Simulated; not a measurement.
**Be started midway between two neighbours in rutile SnO2, 73 atoms, charge 0**

All numbers come from an electronic-structure code (PAW, plane waves, no spin–orbit coupling) at the single k point (¼, ¼, ¼) without its symmetry partners. The atoms were relaxed with PBEsol in a fixed cell; other functionals are single points on those atoms unless said otherwise. The valence top and gap of the host come from its small cell on a dense mesh, with the band extrema sought between the mesh points, lined up by the mean potential, PBEsol gap 0.92 eV, r²SCAN gap 1.68 eV.

Relaxed structure:

```
CELL_PARAMETERS angstrom
9.53809 0.00000 0.00000
0.00000 9.53809 0.00000
0.00000 0.00000 9.63630
ATOMIC_POSITIONS crystal
Sn 0.99510 0.00452 0.00041
Sn 0.00594 0.99550 0.33159
Sn 0.00591 0.99552 0.66920
Sn 0.99836 0.49933 0.00037
Sn 0.00628 0.49569 0.33029
Sn 0.00623 0.49561 0.67051
Sn 0.50247 0.99705 0.00033
Sn 0.49152 0.99511 0.33072
Sn 0.49154 0.99509 0.67003
Sn 0.49882 0.50013 0.00041
Sn 0.49657 0.50216 0.33180
Sn 0.49656 0.50213 0.66905
Sn 0.25110 0.24741 0.16619
Sn 0.25121 0.24859 0.50041
Sn 0.25112 0.24743 0.83459
Sn 0.24799 0.74942 0.16495
Sn 0.24803 0.74565 0.50036
Sn 0.24795 0.74941 0.83578
Sn 0.74827 0.25299 0.16706
Sn 0.73715 0.20539 0.50024
Sn 0.74854 0.25325 0.83330
Sn 0.74972 0.74782 0.16714
Sn 0.74750 0.76142 0.50043
Sn 0.74975 0.74787 0.83364
O 0.15079 0.15323 0.00016
O 0.15322 0.15286 0.33418
O 0.15318 0.15287 0.66613
O 0.15054 0.65041 0.00017
O 0.14844 0.65367 0.33316
O 0.14833 0.65369 0.66711
O 0.65302 0.15313 0.99998
O 0.64450 0.14870 0.32472
O 0.64430 0.14886 0.67552
O 0.65326 0.65095 0.00014
O 0.65192 0.65360 0.33704
O 0.65182 0.65376 0.66324
O 0.34811 0.34554 0.00064
O 0.35009 0.34455 0.33434
O 0.35001 0.34459 0.66698
O 0.34796 0.84439 0.00055
O 0.34504 0.84141 0.33455
O 0.34495 0.84144 0.66664
O 0.84622 0.34735 0.00058
O 0.83278 0.35673 0.35823
O 0.83300 0.35661 0.64396
O 0.84590 0.84764 0.00066
O 0.85030 0.84485 0.33318
O 0.85028 0.84497 0.66807
O 0.09492 0.39721 0.16581
O 0.10047 0.40553 0.50046
O 0.09481 0.39708 0.83499
O 0.09647 0.90284 0.16338
O 0.09952 0.90025 0.50039
O 0.09647 0.90289 0.83741
O 0.59776 0.40554 0.16827
O 0.61245 0.41054 0.50042
O 0.59783 0.40559 0.83260
O 0.59557 0.89928 0.16819
O 0.60054 0.91496 0.50033
O 0.59560 0.89929 0.83256
O 0.39979 0.09258 0.16474
O 0.40341 0.09600 0.50036
O 0.39982 0.09262 0.83600
O 0.39959 0.59605 0.16633
O 0.40008 0.59266 0.50039
O 0.39957 0.59600 0.83448
O 0.90315 0.10227 0.17226
O 0.90685 0.08680 0.50036
O 0.90313 0.10225 0.82853
O 0.90037 0.59158 0.16917
O 0.88378 0.58360 0.50069
O 0.90047 0.59170 0.83157
Be 0.77553 0.45518 0.50033
```

Chemical potentials μ are those of reference phases of the elements at zero temperature by the same functional (the usual solids, diamond for C, grey Sn, and the molecules H2, N2, O2, F2, Cl2, Br2 and S8).

| functional | E(defect) − E(host) − Σ nμ + q·E_VBM (eV) | monopole (eV) | alignment (eV) | formation energy at E_F = VBM (eV) | moment (μB) | wall time, shared host |
| --- | --- | --- | --- | --- | --- | --- |
| PBEsol | -1.08 | 0.00 | 0.00 | -1.08 | 0 (no spin) | 21 s on NVIDIA GB300 (relaxation) |
| r²SCAN | -0.27 | 0.00 | 0.00 | -0.27 | 0 (no spin) | 7 s on NVIDIA GB300 |

r²SCAN one-electron levels near the gap (the ten most localised at most), from the host's valence top:

| level (eV) | spin | filling | atoms sharing it | element of the atom with most weight |
| --- | --- | --- | --- | --- |
| -0.22 | both | 2.00 | 38.0 | spread |

All elements are taken at their own reference at once; growth conditions shift these energies, within the limits that competing phases set.

One k point and a cell of this size can leave errors of several tenths of an eV in such numbers.
